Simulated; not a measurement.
# GdSe₂ in the fluorite structure

Method: PBE+U (U_eff = 6 eV on Gd 4f), scalar-relativistic; collinear spin; PAW, 420 eV, 8×8×8 k-mesh, Gaussian smearing of 0.05 eV; PAW files: the program's generated set soft_2.

Space group Fm-3m (No. 225). a = 6.925 Å, b = 6.925 Å, c = 6.925 Å, α = 90.00°, β = 90.00°, γ = 90.00°
```
atom  site  symmetry       x       y       z
  Gd    4a      m-3m  0.0000  0.0000  0.0000
  Se    8c      -43m  0.2500  0.7500  0.7500
```

This is a trial structure made by placing the elements on a prototype's sites, so it needn't be the stable form.

Magnetic state: ferromagnetic, site spin moments Gd 7.03; Se -0.06 μB.

Question: Which orbitals carry the states at the Fermi level, and how many states are there?

Answer: Within 0.1 eV of it: Se 4p 88 %, Gd 5d 10 % (shares among the projected shells; no valence p shell of Gd is among them). The density of states at the Fermi level is about 2.9 states/eV per cell, averaged over 0.3 eV.

Density of states (tetrahedra, averaged over 0.5 eV; states/eV per cell of 3 atoms; energy in eV from the Fermi level; projections on Löwdin-orthogonalised atomic orbitals, summed over sites):

```tsv
E	total	Se 4p	Gd 4f up	Gd 4f down	Gd 5d up	Gd 5d down
-7.60	14.0	0.0	14.0	0.0	0.0	0.0
-7.10	0.0	0.0	0.0	0.0	0.0	0.0
-6.60	0.0	0.0	0.0	0.0	0.0	0.0
-6.10	0.0	0.0	0.0	0.0	0.0	0.0
-5.60	0.0	0.0	0.0	0.0	0.0	0.0
-5.10	0.0	0.0	0.0	0.0	0.0	0.0
-4.60	0.0	0.0	0.0	0.0	0.0	0.0
-4.10	0.6	0.4	0.0	0.0	0.0	0.0
-3.60	1.3	1.0	0.0	0.0	0.1	0.1
-3.10	4.8	3.7	0.0	0.0	0.5	0.4
-2.60	3.4	2.7	0.0	0.0	0.3	0.3
-2.10	2.0	1.6	0.0	0.0	0.1	0.1
-1.60	2.1	1.7	0.0	0.0	0.1	0.1
-1.10	2.5	2.1	0.0	0.0	0.2	0.1
-0.60	3.3	2.7	0.0	0.0	0.3	0.2
-0.10	3.0	2.6	0.0	0.0	0.1	0.2
0.40	0.8	0.7	0.0	0.0	0.0	0.0
0.90	0.2	0.2	0.0	0.0	0.0	0.0
1.40	0.0	0.0	0.0	0.0	0.0	0.0
1.90	0.1	0.0	0.0	0.0	0.0	0.0
2.40	1.3	0.1	0.0	0.0	1.1	0.0
2.90	3.4	0.2	0.0	0.1	2.2	0.6
3.40	13.7	0.1	0.0	11.6	0.1	1.6
3.90	5.2	0.3	0.0	2.1	1.1	1.3
4.40	1.5	0.2	0.0	0.0	0.6	0.3
4.90	3.1	0.5	0.0	0.0	0.8	1.1
5.40	2.6	0.6	0.0	0.0	0.7	0.8
5.90	2.2	0.5	0.0	0.0	0.4	0.8
```

No spin–orbit coupling, a notable omission for heavy elements. The run wasn't fully tested for a lower electronic state. Site moments are of spin, integrated over atomic spheres. A displaced or strained copy of the relaxed cell lay 1.4 meV/atom lower, so the structure isn't a true minimum at this level, unless the mesh, which matters in a metal, makes it so. The moments were started parallel, and the real magnetic order may be another.

Run times: of two timed runs behind this (inputs of 3 atoms), the shorter took 29 s of wall time and the longer 2.7 min, on 2 threads of Arm Neoverse V2. Of these: PBE+U single point, 2.7 min. Launch command: `dft run input.yaml --threads 2 --pin off --max-ram 2662MiB --backend cpu --events-out ev --progress --plain --runs-dir out`. The hosts were shared, so the times are rough. The program was a development build.
